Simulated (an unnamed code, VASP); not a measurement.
**Si3C (an interface model) (l.n4r) in VASP and in the unnamed code**

```
Si C
1.0
     3.44040    0.00000    0.00000
     0.00000    4.86546    0.00000
     0.00000    0.00000   28.80658
Si C
24 8
Direct
  0.00000 0.04593 0.99867
  0.50000 0.54826 0.07864
  0.00000 0.24534 0.07330
  0.50000 0.74125 0.00574
  0.00000 0.05112 0.14781
  0.50000 0.54958 0.22438
  0.00000 0.24567 0.22195
  0.50000 0.74961 0.15127
  0.00000 0.04974 0.29567
  0.50000 0.55086 0.37218
  0.00000 0.24928 0.36880
  0.50000 0.74585 0.29807
  0.00000 0.04786 0.44142
  0.50000 0.54599 0.52137
  0.00000 0.24129 0.51429
  0.50000 0.74491 0.44671
  0.00000 0.96176 0.57960
  0.50000 0.47508 0.62891
  0.00000 0.97967 0.68161
  0.50000 0.48032 0.73376
  0.00000 0.98030 0.78626
  0.50000 0.47957 0.83841
  0.00000 0.97495 0.89112
  0.50000 0.46158 0.94043
  0.00000 0.23123 0.62917
  0.50000 0.73905 0.57900
  0.00000 0.22893 0.73389
  0.50000 0.72809 0.68122
  0.00000 0.22797 0.83880
  0.50000 0.72890 0.78613
  0.00000 0.23893 0.94103
  0.50000 0.73111 0.89086
```

Alike in both runs: functional LDA; k mesh 8 × 6 × 1; occupations gaussian, width 0.05 eV; no spin polarisation.

The unnamed code relaxed the structure, and its values are those at the end. VASP's run is a single point on that final structure, the one shown.

```csv
,VASP,unnamed code
version,VASP 6.6.1,unnamed code
potentials or method,"VASP PAW LDA potentials, release 64 (Si, C)","scalar-relativistic, plane waves, PAW"
plane-wave cutoff (eV),520,420
valence electrons in the cell,128,128
```

The unnamed code gave:

- gap on the k mesh at the Fermi level (eV): none
- pressure (GPa): -7.5
- rms of the force components (eV/Å): 0.005

Problem. Which values does VASP return?

Solution. gap on the k mesh at the Fermi level (eV): none; pressure (GPa): -7.3; rms of the force components (eV/Å): 0.009.

A gap of «none» marks a metal or a gap that the smearing closes. The unnamed code warned: «stress_scf_threshold_loose».

Run times:

|  | VASP | unnamed code |
| --- | --- | --- |
| wall time | not given | 208 s |
| run on | 1 core | 4 threads |
| processor | Intel Xeon Platinum 8488C (Sapphire Rapids) | Intel Xeon at 2.7 GHz |
| launch command | `mpirun -np 1 vasp_std > vasp.out` | `dft run input.yaml --threads 4 --pin off --max-ram 8192MiB --backend cpu --events-out ev --progress --plain --runs-dir out` |

Each time is that of a single run on a host shared with other jobs, which can slow it. The unnamed code's time covers its whole relaxation, of 6 steps. The unnamed code was a development build.
